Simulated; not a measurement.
Computed with DFT PBE, scalar-relativistic, plane waves, PAW. Cutoff 420 eV, Γ-centred meshes of about 0.25 Å⁻¹ or finer for metals and 0.3 Å⁻¹ for insulators (2π included), Gaussian smearing. No spin polarisation.

These are static total energies at zero pressure.

Two forms of PC₅ were relaxed alike.

1.

Space group P-31m (No. 162). a = 4.525 Å, b = 4.525 Å, c = 7.908 Å, α = 90.00°, β = 90.00°, γ = 120.00°
```csv
atom,site,symmetry,x,y,z
P,2e,3.m,0.0000,0.0000,0.3505
C,4h,3..,0.6667,0.3333,0.2772
C,6k,..m,0.6325,0.6325,0.2823
```

2.

Space group R-3m:H (No. 166). a = 2.646 Å, b = 2.646 Å, c = 54.003 Å, α = 90.00°, β = 90.00°, γ = 120.00°
```csv
atom,site,symmetry,x,y,z
P,6c,3m,0.0000,0.0000,0.8930
C,6c,3m,0.3333,0.6667,0.9382
C,6c,3m,0.3333,0.6667,0.9100
C,6c,3m,0.6667,0.3333,0.9762
C,6c,3m,0.6667,0.3333,0.9477
C,6c,3m,0.3333,0.6667,0.6809
```

Question: Which would you expect to be lower, and how large is the difference?

Answer: Cell 1 is lower, by 35 meV/atom. Cell 1 has space group P-31m (No. 162), 11.7 Å³/atom and no gap on its mesh; cell 2 has space group R-3m (No. 166), 9.1 Å³/atom and a gap of 1.61 eV. Counting C atoms around P (those within 1.25 times the shortest such distance or 1.15 times the sum of covalent radii, 1.27 where that leaves under three), cell 1 and cell 2 both have P 3. Cell 1 holds P–P pairs (shortest 2.36 Å) and C–C nets (shortest 1.44 Å); cell 2 holds C–C nets (shortest 1.53 Å). Even the lower one lies +0.34 eV/atom against the reference forms of the elements (uncorrected), so neither is stable at this level. Both come from trial cells of a structure search.

No dispersion correction is applied, so the spacing and binding between layers, chains or molecules are poorly described (P-31m, R-3m), and this can change margins and order among such cells. Kohn–Sham gaps at this level usually fall short of measured ones. Trial moments fell under 0.15 μB along the way in P-31m; another start might hold them. With atoms moved at random, cell 1 came back. Cell 2 had no clear such test and can be a saddle point.

Wall-clock times, where recorded: PBE single point (2 runs, 12 atoms), 25 to 26 s each on one thread; PBE cell relaxation (2 runs, 12 atoms), 55 s to 4.7 min each on one thread; PBE phonon run, 11 min on 3 threads. They ran on Arm Neoverse V1. Launch command of the longest: `dft run input.yaml --threads 3 --pin off --max-ram 7680MiB --backend cpu --events-out ev --progress --plain --runs-dir out`. This isn't a like-for-like benchmark. The hosts were shared, and the program was a development build.
